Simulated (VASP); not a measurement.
# ZrO (Cmmm) in VASP: settings compared

Aim: see how the results for ZrO move with the level of theory and the settings. Levels: PBE, LDA. Tasks: relaxation of cell and atoms, relaxation of the atoms.

All numbers are computed with VASP 6.6.1; they aren't measurements. Logs are shortened: lines on timing, memory, paths and dates and some standing lists are left out, and cuts for length are marked.

### 1 The crystal as given

Symmetry: Cmmm, No. 65, orthorhombic system. The conventional cell has a = 3.653 Å, b = 5.838 Å, c = 2.620 Å, α = 90.00°, β = 90.00°, γ = 90.00°. Zr (site symmetry mmm) is surrounded by 2 O at 1.83 Å. O (site symmetry mmm) is surrounded by 2 Zr at 1.83 Å.

The cell was built by a generator and needn't be a form met in nature.

### 2 Relaxation of cell and atoms, PBE

Contents of INCAR:

```
SYSTEM = ZrO
PREC = Accurate ; ENCUT = 600
EDIFF = 1E-6 ; ISMEAR = 0
SIGMA = 0.05 ; LREAL = .False.
LASPH = .True. ; NELM = 60
ALGO = Normal ; ISIF = 3
LWAVE = .False. ; LCHARG = .False.
GGA = PE ; IBRION = 2
NSW = 60 ; EDIFFG = -0.01
```

Contents of KPOINTS:

```
regular mesh
0
Gamma
  9 9 10
  0 0 0
```

Contents of POSCAR:

```
ZrO
1.0
    1.8266398600     -2.9188492700      0.0000000000
    1.8266398600      2.9188492700      0.0000000000
    0.0000000000      0.0000000000      2.6199383700
Zr O
1 1
Direct
    0.0000000000      0.0000000000      0.0000000000
    0.5000000000      0.5000000000      0.0000000000
```

Potentials or basis: VASP PAW PBE potentials, release 64 (Zr_sv, O).

Command:

```
$ cat potpaw_PBE.64/Zr_sv/POTCAR potpaw_PBE.64/O/POTCAR > POTCAR
$ mpirun -np 1 vasp_std > vasp.out
```

OUTCAR:

```text
SYSTEM = ZrO
   PREC = Accurate
   ENCUT = 600
   EDIFF = 1E-6
   ISMEAR = 0
   LREAL = .False.
   LASPH = .True.
   NELM = 60
   ISIF = 3
   GGA = PE
   IBRION = 2
   NSW = 60
   EDIFFG = -0.01

 ion  position               nearest neighbor table
   1  0.000  0.000  0.000-   2 1.83   2 1.83   2 2.92   2 2.92
   2  0.500  0.500  0.000-   1 1.83   1 1.83   1 2.92   1 2.92

  LATTYP: Found a base centered orthorhombic cell.
 ALAT       =     3.6532797200
 B/A-ratio  =     1.5979336343
 C/A-ratio  =     0.7171469394

  Lattice vectors:

 A1 = (   1.8266398600,  -2.9188492700,   0.0000000000)
 A2 = (   1.8266398600,   2.9188492700,   0.0000000000)
 A3 = (   0.0000000000,   0.0000000000,   2.6199383700)

Analysis of symmetry for initial positions (statically):
=====================================================================
 Subroutine PRICEL returns:
 Original cell was already a primitive cell.

 Routine SETGRP: Setting up the symmetry group for a
 base centered orthorhombic supercell.

 Subroutine GETGRP returns: Found  8 space group operations
 (whereof  8 operations were pure point group operations)
 out of a pool of  8 trial point group operations.

The static configuration has the point symmetry D_2h.

Analysis of symmetry for dynamics (positions and initial velocities):
=====================================================================
 Subroutine PRICEL returns:
 Original cell was already a primitive cell.

 Routine SETGRP: Setting up the symmetry group for a
 base centered orthorhombic supercell.

 Subroutine GETGRP returns: Found  8 space group operations
 (whereof  8 operations were pure point group operations)
 out of a pool of  8 trial point group operations.

The dynamic configuration has the point symmetry D_2h.

 Subroutine INISYM returns: Found  8 space group operations
 (whereof  8 operations are pure point group operations),
 and found     1 'primitive' translations

----------------------------------------------------------------------------------------

                                     Primitive cell

  volume of cell :      27.9374

  direct lattice vectors                    reciprocal lattice vectors
     1.826639860 -2.918849270  0.000000000     0.273726645 -0.171300384  0.000000000
     1.826639860  2.918849270  0.000000000     0.273726645  0.171300384  0.000000000
     0.000000000  0.000000000  2.619938370     0.000000000  0.000000000  0.381688368

  length of vectors
     3.443297001  3.443297001  2.619938370     0.322908807  0.322908807  0.381688368

  position of ions in fractional coordinates (direct lattice)
     0.000000000  0.000000000  0.000000000
     0.500000000  0.500000000  0.000000000

  ion indices of the primitive-cell ions
   primitive index   ion index
                 1           1
                 2           2

----------------------------------------------------------------------------------------

 KPOINTS: regular mesh

Automatic generation of k-mesh.
 Grid dimensions read from file:
 generate k-points for:    9    9   10

 Generating k-lattice:

  Cartesian coordinates                     Fractional coordinates (reciprocal lattice)
     0.030414072 -0.019033376  0.000000000     0.111111111  0.000000000  0.000000000
     0.030414072  0.019033376  0.000000000     0.000000000  0.111111111  0.000000000
     0.000000000  0.000000000  0.038168837     0.000000000  0.000000000  0.100000000

  Length of vectors
     0.035878756  0.035878756  0.038168837

  Shift w.r.t. Gamma in fractional coordinates (k-lattice)
     0.000000000  0.000000000  0.000000000

 Subroutine IBZKPT returns following result:
 ===========================================

 Found    150 irreducible k-points:

 Following reciprocal coordinates:
            Coordinates               Weight
  0.000000  0.000000  0.000000      1.000000
  0.111111 -0.000000  0.000000      4.000000
  0.222222 -0.000000  0.000000      4.000000
  0.333333 -0.000000  0.000000      4.000000
  0.444444 -0.000000  0.000000      4.000000
  0.111111  0.111111  0.000000      2.000000
[... 16 lines left out ...]
 -0.333333  0.333333  0.000000      2.000000
  0.444444  0.444444  0.000000      2.000000
 [... further k-points ...]
   k-points           NKPTS =    150   k-points in BZ     NKDIM =    150   number of bands    NBANDS=     13
   number of dos      NEDOS =    301   number of ions     NIONS =      2
   total plane-waves  NPLWV =  18816
   dimension x,y,z NGX =    28 NGY =   28 NGZ =   24
   dimension x,y,z NGXF=    56 NGYF=   56 NGZF=   48
   ions per type =               1   1
   NGX,Y,Z   is equivalent  to a cutoff of  13.52, 13.52, 15.23 a.u.
   NGXF,Y,Z  is equivalent  to a cutoff of  27.04, 27.04, 30.46 a.u.
 SYSTEM =  ZrO
   PREC   = accura    normal or accurate (medium, high low for compatibility)
   ISTART =      0    job   : 0-new  1-cont  2-samecut
   ICHARG =      2    charge: 1-file 2-atom 10-const
   ISPIN  =      1    spin polarized calculation?
   LNONCOLLINEAR =      F non collinear calculations
   LSORBIT =      F    spin-orbit coupling
   LASPH  =      T    aspherical Exc in radial PAW
   ENCUT  =  600.0 eV  44.10 Ry    6.64 a.u.   6.88  6.88  5.23*2*pi/ulx,y,z
   NELM   =     60;   NELMIN=  2; NELMDL= -5     # of ELM steps
   EDIFF  = 0.1E-05   stopping-criterion for ELM
   LREAL  =      F    real-space projection
   EDIFFG = -.1E-01   stopping-criterion for IOM
   NSW    =     60    number of steps for IOM
   IBRION =      2    ionic relax: 0-MD 1-quasi-New 2-CG
   NFREE  =      1    steps in history (QN), initial steepest desc. (CG)
   ISIF   =      3    stress and relaxation
   ISYM   =      2    0-nonsym 1-usesym 2-fastsym
   POTIM  = 0.5000    time-step for ionic-motion
   TEBEG  =    0.0;   TEEND  =   0.0 temperature during run
   PSTRESS=    0.0 pullay stress
   NELECT =      18.0000    total number of electrons
   NUPDOWN=      -1.0000    fix difference up-down
   EMIN   =  10.00;   EMAX   =-10.00  energy-range for DOS
   EFERMI =   0.00;   METHOD = LEGACY
   ISMEAR =     0;   SIGMA  =   0.05  broadening in eV -4-tet -1-fermi 0-gaus
   EFERMI_NEDOS =   21; number of points for ismear=-14 and -15
   IALGO  =     38    algorithm
   IMIX   =      4    mixing-type and parameters
     AMIX     =   0.40;   BMIX     =  1.00
     AMIX_MAG =   1.60;   BMIX_MAG =  1.00
  volume/ion in A,a.u.               =      13.97        94.27
  Fermi-wavevector in a.u.,A,eV,Ry     =   1.413960  2.671997 27.201893  1.999283
  Thomas-Fermi vector in A             =   2.535552
   LORBIT       =      0    0 simple, 1 ext, 2 COOP (PROOUT), +10 PAW based schemes
   GGA     = PE    functional components
   LHFCALC =     F    Hartree Fock is set to
   AEXX    =    0.0000 exact exchange contribution
   IVDW    =     0    specifies the selected vdW correction
   LEPSILON=     F    determine dielectric tensor
   LRPA    =     F    only Hartree local field effects (RPA)
 conjugate gradient relaxation of ions
 non-spin polarized calculation
 Gauss-broadening in eV      SIGMA  =   0.05
  energy-cutoff  :      600.00
  volume of cell :       27.94
 maximum number of plane-waves:       950
   NGX = 13   NGY = 13   NGZ = 11

--------------------------------------- Ionic step        1  -------------------------------------------

 number of electron      18.0000002 magnetization

 Free energy of the ion-electron system (eV)
  ---------------------------------------------------
  ext. energy  EPLUGINS =         0.00000000
  ---------------------------------------------------
  free energy    TOTEN  =       -14.79474137 eV

  energy without entropy =      -14.79289356  energy(sigma->0) =      -14.79381746

------------------------ aborting loop because EDIFF is reached ----------------------------------------

  FORCE on cell =-STRESS in cart. coord.  units (eV):
  Direction    XX          YY          ZZ          XY          YZ          ZX
  --------------------------------------------------------------------------------------
  -------------------------------------------------------------------------------------
  Total       25.7186347     -0.1155866      7.1057534      0.0000000      0.0000000      0.0000000
  in kB     1474.9348017     -6.6287634    407.5069711      0.0000000      0.0000000      0.0000000
  external PRESSURE =     625.2710031 kB  Pullay stress =       0.0000000 kB
[... 21 lines left out ...]
  energy  without entropy=      -14.7928935561  energy(sigma->0) =      -14.79381746

--------------------------------------- Ionic step        2  -------------------------------------------

 number of electron      17.9999990 magnetization

 E-fermi :   2.9075     XC(G=0):  -8.6391

 val. band max:        2.9070226897   @ k =   0.3333   0.2222   0.4000
 cond. band min:       2.9112291974   @ k =   0.0000   0.0000   0.4000
 fundamental gap:      0.0042065077
 Fermi energy:         2.9075259308

 k-point     1 :       0.0000    0.0000    0.0000
  band No.  band energies     occupation
      1     -47.5122      2.00000
      2     -25.5383      2.00000
      3     -25.5291      2.00000
      4     -24.8212      2.00000
      5     -13.4485      2.00000
      6       0.3287      2.00000
      7       0.8022      2.00000
      8       1.0937      2.00000
      9       2.3042      2.00000
     10       2.5061      2.00000
     11       2.7269      2.00000
     12       4.0174      0.00000
     13       5.5763      0.00000
[... 433 lines left out ...]
  FREE ENERGIE OF THE ION-ELECTRON SYSTEM (eV)
  ---------------------------------------------------
  free  energy   TOTEN  =       -16.0495095367 eV

  energy  without entropy=      -16.0477229726  energy(sigma->0) =      -16.04861625

[... ionic steps 4 to 22 ...]

--------------------------------------- Ionic step       23  -------------------------------------------

 number of electron      18.0000001 magnetization

------------------------ aborting loop because EDIFF is reached ----------------------------------------

  FORCE on cell =-STRESS in cart. coord.  units (eV):
  Direction    XX          YY          ZZ          XY          YZ          ZX
  --------------------------------------------------------------------------------------
  -------------------------------------------------------------------------------------
  Total       -0.0437825     -0.0234057     -0.0043046      0.0000000      0.0000000      0.0000000
  in kB       -2.3200762     -1.2402895     -0.2281056      0.0000000      0.0000000      0.0000000
  external PRESSURE =      -1.2628238 kB  Pullay stress =       0.0000000 kB
[... 57 lines left out ...]
  energy  without entropy=      -17.9352982168  energy(sigma->0) =      -17.93597516

--------------------------------------- Ionic step       25  -------------------------------------------

 number of electron      18.0000001 magnetization

 Free energy of the ion-electron system (eV)
  ---------------------------------------------------
  ext. energy  EPLUGINS =         0.00000000
  ---------------------------------------------------
  free energy    TOTEN  =       -17.93666515 eV

  energy without entropy =      -17.93530408  energy(sigma->0) =      -17.93598461

 E-fermi :   8.7463     XC(G=0): -11.0853

 val. band max:        8.7326746357   @ k =   0.2222   0.1111   0.3000
 cond. band min:       8.8020149697   @ k =   0.3333   0.2222   0.3000
 fundamental gap:      0.0693403339
 Fermi energy:         8.7462763824

 k-point     1 :       0.0000    0.0000    0.0000
  band No.  band energies     occupation
      1     -40.8371      2.00000
      2     -18.6200      2.00000
      3     -18.6172      2.00000
      4     -18.5378      2.00000
      5     -11.7206      2.00000
      6       3.9253      2.00000
      7       3.9468      2.00000
      8       4.4258      2.00000
      9       5.3721      2.00000
     10       6.2681      2.00000
     11      11.5756      0.00000
     12      11.8033      0.00000
     13      12.2700      0.00000
[... 397 lines left out ...]
  FREE ENERGIE OF THE ION-ELECTRON SYSTEM (eV)
  ---------------------------------------------------
  free  energy   TOTEN  =       -17.9366651453 eV

  energy  without entropy=      -17.9353040802  energy(sigma->0) =      -17.93598461

 reached required accuracy - stopping structural energy minimisation
```

It took 12 min on 1 thread of Intel Xeon Platinum 8375C at 2.90GHz (Ice Lake), shared host; peak memory 0.22 GiB.

Results:

* Free energy: -17.9367 eV
* Relaxed volume: 15.11 Å³/atom
* Relaxed cell: a = 3.083 Å, b = 3.083 Å, c = 3.180 Å, α = 90.00°, β = 90.00°, γ = 90.15°
* Space group after relaxing (to 0.05 Å): P4/mmm (No. 123)
* Energy gained by relaxing: 1571.0 meV/atom
* Ionic steps: 25
* Pressure after relaxing: 0.0 GPa
* Band gap on the k mesh: none (metal or under the smearing width)

Step by step:
| step | energy change (eV) | largest force (eV/Å) | pressure (GPa) | volume (Å³) |
| --- | --- | --- | --- | --- |
| 1 | 0.0000 | 0.0000 | 62.53 | 27.94 |
| 2 | 2.8064 | 0.0000 | -31.95 | 52.88 |
| 3 | -1.2548 | 0.0000 | -12.73 | 35.59 |
| 4 | -1.4409 | 0.0000 | -5.66 | 33.97 |
| 5 | -1.4866 | 0.0000 | 2.81 | 32.56 |
| 6 | -1.4887 | 0.0000 | 1.35 | 32.77 |
| 7 | -2.1761 | 0.0000 | -6.44 | 34.57 |
| 8 | -2.5635 | 0.0000 | -9.45 | 36.04 |
| 9 | -2.8132 | 0.0000 | 5.00 | 32.87 |
| 10 | -2.8962 | 0.0000 | -2.96 | 33.83 |
| 11 | -3.0719 | 0.0000 | -5.45 | 32.56 |
| 12 | -3.0857 | 0.0000 | -5.64 | 32.15 |
| 13 | -3.1310 | 0.0000 | 3.89 | 29.70 |
| 14 | -3.1335 | 0.0000 | 1.97 | 30.13 |
| 15 | -3.1379 | 0.0000 | -0.56 | 30.09 |
| 16 | -3.1417 | 0.0000 | 0.38 | 30.11 |
| 17 | -3.1417 | 0.0000 | 0.34 | 30.11 |
| 18 | -3.1419 | 0.0000 | -0.02 | 30.21 |
| 19 | -3.1419 | 0.0000 | -0.06 | 30.23 |
| 20 | -3.1419 | 0.0000 | -0.25 | 30.28 |
| 21 | -3.1419 | 0.0000 | -0.13 | 30.24 |
| 22 | -3.1419 | 0.0000 | -0.14 | 30.24 |
| 23 | -3.1419 | 0.0000 | -0.13 | 30.23 |
| 24 | -3.1419 | 0.0000 | 0.09 | 30.22 |
| 25 | -3.1419 | 0.0000 | -0.01 | 30.23 |

Final structure:
```
Zr O
1.0
     2.17738   -2.18304    0.00000
     2.17738    2.18304    0.00000
     0.00000    0.00000    3.17968
Zr O
1 1
Cartesian
  0.0000 0.0000 0.0000
  2.1774 0.0000 0.0000
```

Levels at points of the mesh, in eV from the Fermi level:
| k point | band 7 | band 8 | band 9 | band 10 | band 11 | band 12 |
| --- | --- | --- | --- | --- | --- | --- |
| (0.00, 0.00, 0.00) | -4.80 | -4.32 | -3.37 | -2.48 | 2.83 | 3.06 |
| (0.00, 0.00, 0.50) | -4.70 | -4.68 | -1.94 | 1.49 | 1.50 | 3.15 |

### 3 Relaxation of the atoms, LDA

Contents of INCAR:

```
SYSTEM = ZrO
ALGO = Normal ; EDIFF = 1E-6
EDIFFG = -0.01 ; ENCUT = 520
GGA = CA ; IBRION = 2
ISIF = 2 ; ISMEAR = 0
LASPH = .True. ; LCHARG = .False.
LREAL = .False. ; LWAVE = .False.
NELM = 100 ; NSW = 40
PREC = Accurate ; SIGMA = 0.05
```

Contents of KPOINTS:

```
k-points
0
Gamma
  9 9 10
  0 0 0
```

POSCAR is that of step 2.

Potentials or basis: VASP PAW LDA potentials, release 64 (Zr_sv, O).

Command:

```
$ cat potpaw_LDA.64/Zr_sv/POTCAR potpaw_LDA.64/O/POTCAR > POTCAR
$ mpirun -np 1 vasp_std > vasp.out
```

Run time: 40 s. Hardware: 1 thread of Intel Xeon Platinum 8375C at 2.90GHz (Ice Lake), shared host; peak memory 0.17 GiB.

Results (log left out):

| Property | Result |
| --- | --- |
| Free energy | -16.7655 eV |
| Pressure after relaxing | 52.5 GPa |
| Band gap on the k mesh | none (metal or under the smearing width) |

Stress tensor (GPa, compression positive):
```
133.02   0.00   0.00
  0.00  -7.33   0.00
  0.00   0.00  31.80
```

Final structure:
```
CELL_PARAMETERS angstrom
1.82664 -2.91885 0.00000
1.82664 2.91885 0.00000
0.00000 0.00000 2.61994
ATOMIC_POSITIONS crystal
Zr 0.00000 0.00000 0.00000
O 0.50000 0.50000 0.00000
```

Levels at points of the mesh, in eV from the Fermi level:
```
           k point  band 5  band 6  band 7  band 8  band 9  band 10  band 11  band 12  band 13
(0.00, 0.00, 0.00)  -20.16   -4.97   -3.72   -2.80   -2.10    -1.60    -0.83     5.13     5.70
(0.00, 0.00, 0.50)  -19.45   -6.30   -4.35   -1.86   -0.47     0.18     0.19     0.82     4.70
```

Caveat: the relaxation stopped at its first step, so nothing moved; the pressure on the cell as given is tens of GPa.

### 4 For comparison

An earlier run on the cell as given: functional PBE; potentials or basis VASP PAW PBE potentials, release 64 (Zr_sv, O); cutoff 520 eV; k mesh 9 × 9 × 10; occupations fermi-dirac, width 0.05 eV; no spin polarisation.

- Pressure: 62.8 GPa
- Band gap on the k mesh: none (metal or under the smearing width)

### 5 The runs side by side

| task | level | potentials or basis | cell | cutoff (eV) | smearing | gap on the mesh (eV) | pressure (GPa) |
| --- | --- | --- | --- | --- | --- | --- | --- |
| relaxation of cell and atoms | PBE | VASP PAW PBE potentials, release 64 (Zr_sv, O) | relaxed | 600 | gaussian 0.05 eV | none | 0.0 |
| relaxation of the atoms | LDA | VASP PAW LDA potentials, release 64 (Zr_sv, O) | atoms relaxed | 520 | gaussian 0.05 eV | none | 52.5 |
| single point | PBE | VASP PAW PBE potentials, release 64 (Zr_sv, O) | as given | 520 | fermi-dirac 0.05 eV | none | 62.8 |

Alike in all rows: no spin polarisation; k mesh 9 × 9 × 10.

Caveats: the pressure on the cell as given is tens of GPa (some runs); the relaxation stopped at its first step, so nothing moved (some runs).

Total energies depend on the potentials used, so only differences within one code and one set of settings carry meaning.
